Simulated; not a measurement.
Structure: SnO2 as a 1T monolayer, at its r2SCAN minimum. In-plane lattice: a = 3.189 Å, b = 3.189 Å, γ = 120.0°; thickness between the outer nuclei 1.98 Å. Around Sn lie 6 O at 2.09 Å; around O lie 3 Sn at 2.09 Å.

The questions ask for values computed with an electronic-structure code on this geometry. Non-magnetic throughout. Whether this structure exists isn't addressed.

(1) What gap does PBE give, and where are the band edges?

(2) How does the gap change from PBE to LDA (12×12×1)?

(3) How does the gap change from PBE to HSE06 (6×6×1)?

(4) How does the gap change from PBE to HSE06+SOC (6×6×1)?

(5) Order these levels by the gap that they give, smallest first.
A. LDA
B. PBE0
C. PBE
D. Hartree-Fock
E. r2SCAN
F. HSE06

(6) What do these levels agree on?

Results:

(1) The PBE gap is indirect, 2.87 eV (K–Γ (0.25 of the way from K) to Γ), below the direct gap of 3.50 eV at Γ–M (0.10 of the way from Γ).

(2) LDA gives an indirect gap of 2.75 eV, from K–Γ (0.27 of the way from K) to Γ; the least direct gap is 3.39 eV at Γ–M (0.10 of the way from Γ). The gap differs by -0.12 eV from PBE's.

(3) The HSE06 gap is indirect, 4.46 eV (K–Γ (0.27 of the way from K) to Γ), below the direct gap of 5.06 eV at Γ–M (0.10 of the way from Γ). The gap differs by +1.59 eV from PBE's.

(4) HSE06+SOC gives an indirect gap of 4.47 eV, from K–Γ (0.27 of the way from K) to Γ; the least direct gap is 5.06 eV at Γ–M (0.10 of the way from Γ). Spin-orbit coupling itself accounts for 0.00 eV. The gap differs by +1.60 eV from PBE's.

(5) A (2.75 eV), C (2.87 eV), E (3.44 eV), F (4.46 eV), B (5.21 eV), D (12.80 eV).

(6) r2SCAN covers 36 % of the step from PBE to HSE06. Spin-orbit coupling moves the least or the direct gap by up to 0.01 eV, so it can be left out where a tenth of an eV counts. Among these functionals the gap stays indirect.

Only the levels marked +SOC include spin-orbit coupling.

Where an edge lies off the special points, it is a point of the mesh or the k point where a search put PBE's edge or least direct gap, reused for the other functionals, whose own edges may lie a little apart.

The meshes of the hybrids are coarse, so their gaps aren't converged to the digits shown.

Set aside, since their points miss a band edge that the other levels read or their mesh is too coarse: LC-ωPBE.

Wall time of the runs with 3 atoms in the input, where recorded: LDA single point, 3.5 s; PBE band structure, 5.7 s; r2SCAN single point, 8.8 s. They ran on 2 threads (processor not recorded). Launch command: `dft run input.yaml --threads 2 --pin off --max-ram 29491MiB --backend cpu --events-out ev --progress --plain --runs-dir out`. Each time covers all that its run computed. The program was a development build.
